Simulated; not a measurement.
Two free-standing sheets computed with a PAW code: InSe (GaSe-type monolayer, relaxed with r2SCAN, a = 4.037 Å); ZrSe2 (1T monolayer, relaxed with r2SCAN, a = 3.811 Å). Levels count from the vacuum; they are Kohn-Sham or hybrid levels of free sheets, without interface dipoles, strain from stacking or quasiparticle shifts. All cells are non-magnetic, without nuclear motion, and some may be hypothetical.

```json
{"level": "PBE", "InSe valence top (eV)": "-5.92", "InSe conduction bottom (eV)": "-4.40", "ZrSe2 valence top (eV)": "-5.67", "ZrSe2 conduction bottom (eV)": "-5.08"}
{"level": "r2SCAN", "InSe valence top (eV)": "-6.21", "InSe conduction bottom (eV)": "-4.27", "ZrSe2 valence top (eV)": "-6.02", "ZrSe2 conduction bottom (eV)": "-5.11"}
{"level": "HSE06", "InSe valence top (eV)": "-6.46", "InSe conduction bottom (eV)": "-4.16", "ZrSe2 valence top (eV)": "-6.22", "ZrSe2 conduction bottom (eV)": "-4.97"}
{"level": "HSE06+SOC", "InSe valence top (eV)": "-6.42", "InSe conduction bottom (eV)": "-4.16", "ZrSe2 valence top (eV)": "-6.05", "ZrSe2 conduction bottom (eV)": "-4.96"}
{"level": "PBE0", "InSe valence top (eV)": "-6.81", "InSe conduction bottom (eV)": "-3.86", "ZrSe2 valence top (eV)": "-6.54", "ZrSe2 conduction bottom (eV)": "-4.64"}
```

**Work out the band offsets of the pair with HSE06+SOC.** Valence offset: -6.05 − (-6.42) = 0.37 eV, with ZrSe2 on top. Conduction offset: |-4.16 − (-4.96)| = 0.80 eV, with ZrSe2 lower.

**Which type of alignment is that, and where do carriers collect?** Type I: both edges of ZrSe2 lie inside the gap of InSe, so electrons and holes collect in ZrSe2. All levels in the table give this type.

**What is the lattice mismatch?** (3.811 − 4.037)/4.037 = -5.6 %, so a stack forms a moiré pattern or strains both layers.

**Do the edges of ZrSe2 straddle the water redox levels at pH 0, −4.44 and −5.67 eV?** The conduction bottom, -4.96 eV, lies 0.52 eV below H⁺/H₂, and the valence top, -6.05 eV, 0.38 eV below O₂/H₂O: no.

Only the levels marked +SOC include spin-orbit coupling.

Where an edge lies off the special points, it is a point of the mesh or the k point where a search put PBE's edge or least direct gap, reused for the other functionals, whose own edges may lie a little apart; PBE's own value is read along its path and can be a few hundredths of an eV high.

The meshes of the hybrids are coarse, so their gaps aren't converged to the digits shown.

For some runs the program warns that the potential is rough where the density is thin, which bears on empty states near the vacuum.

Timing: 14 timed runs behind this (inputs of 3 to 4 atoms) took 5.9 s to 3.8 min of wall time each (median 41 s), on 2 threads of AMD EPYC 7R13 (Zen 3), plus one NVIDIA H100 GPU for 10 of the runs. Among them: PBE band structure (2 runs), 5.9 to 19 s each on 2 threads; r2SCAN single point (2 runs), 12 to 27 s each on 2 threads; r2SCAN relaxation (2 runs), 13 to 39 s each on one NVIDIA H100 GPU, with 2 threads; PBE relaxation (2 runs), 29 to 42 s each on one NVIDIA H100 GPU, with 2 threads; PBE0 single point (2 runs), 55 to 71 s each on one NVIDIA H100 GPU, with 2 threads; HSE06 single point (2 runs), 57 to 96 s each on one NVIDIA H100 GPU, with 2 threads. This isn't a like-for-like benchmark. The hosts were shared, and the program was a development build.
